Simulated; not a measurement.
The system is TePd.

```
Pd Te
1.0
     4.03477    0.00000    0.00000
    -2.01739    3.49422    0.00000
     0.00000    0.00000    3.93774
Pd Te
1 1
Cartesian
  0.0000 0.0000 0.0000
  2.0174 1.1647 1.9689
```

Measurements of this composition are mostly on another form, of space group No. 194.

Base run:

```yaml
Program: an electronic-structure code
Functional: r2SCAN
Potentials_or_basis: built-in PAW
Cutoff: 500 eV
Density_cutoff: 2000 eV
k_mesh: 8 × 8 × 7
Occupations: fermi-dirac, width 0.05 eV
Spin: no spin polarisation
Hubbard_terms: Pd d U = 1 eV
```

Its results: band gap on the k mesh none (metal or under the smearing width); pressure -12.2 GPa.

**Question.** After a change of settings the same cell gave: band gap on the k mesh none (metal or under the smearing width); pressure -11.4 GPa. Which change was it?
A. hubbard terms from Pd d U = 1 eV to none; hubbard projectors from ortho-atomic (the default) to none
B. hubbard terms from Pd d U = 1 eV to Pd d U = 2 eV
C. hubbard terms from Pd d U = 1 eV to Pd d U = 8 eV

**Answer.** C.

Caveats: U without spin polarisation on a metal has little footing; the PAW data sets come from PBE, with cores solved anew for the run's functional, which leaves a small shift of forces and pressure; the U is typed as a test and isn't derived for this compound.

Not every run made on this cell is shown here.

Wall times with 2 atoms in the input: PBE single point, 3.1 s on one thread of Intel Xeon at 2.3 GHz; r2SCAN+U band structure (6 runs), 12 to 16 s each on 2 threads of Arm Neoverse V2; r2SCAN band structure, 15 s on 2 threads of Arm Neoverse V2. This isn't a like-for-like benchmark. The hosts were shared with other jobs. The program was a development build.
